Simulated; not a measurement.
Stackings of close-packed layers of BiRh (capitals for Bi, lower case for the other element), each relaxed to a stress under 0.05 GPa; energies count from the stacking AcBaCb (Fm-3m).

The calculation used DFT PBE, scalar-relativistic, plane waves, PAW.

Cutoff 420 eV, Gaussian smearing of 0.10 eV, energies at zero smearing, symmetry of each start kept, no spin polarisation.

| start | atoms | k mesh | excess energy on a denser mesh (meV/atom) | spacing of like layers (Å) | a (Å) | denser mesh | excess energy (meV/atom) |
| --- | --- | --- | --- | --- | --- | --- | --- |
| AbAc* | 4 | 12×12×6 | -0.6 | 4.172 | 3.403 | 21×21×12 | - |
| AcBc | 4 | 12×12×6 | -309.0 | 2.864 | 4.172 | 21×21×12 | -306.9 |
| AcBcAbCb* | 8 | 12×12×3 | -161.1 | 2.419 | 4.493 | 21×21×6 | -161.7 |

Zero in every row: gap on the mesh (eV).

* ends far from its start.

Spin-orbit coupling is left out, which matters for the bands of heavy elements.

Small energy differences in metals hang on the k mesh (about 10 mJ/m² or 1 to 2 meV/atom on the mesh of the relaxation).

Cost: 3 runs of about 16 core-minutes in all, on Arm Neoverse V1 (shared hosts).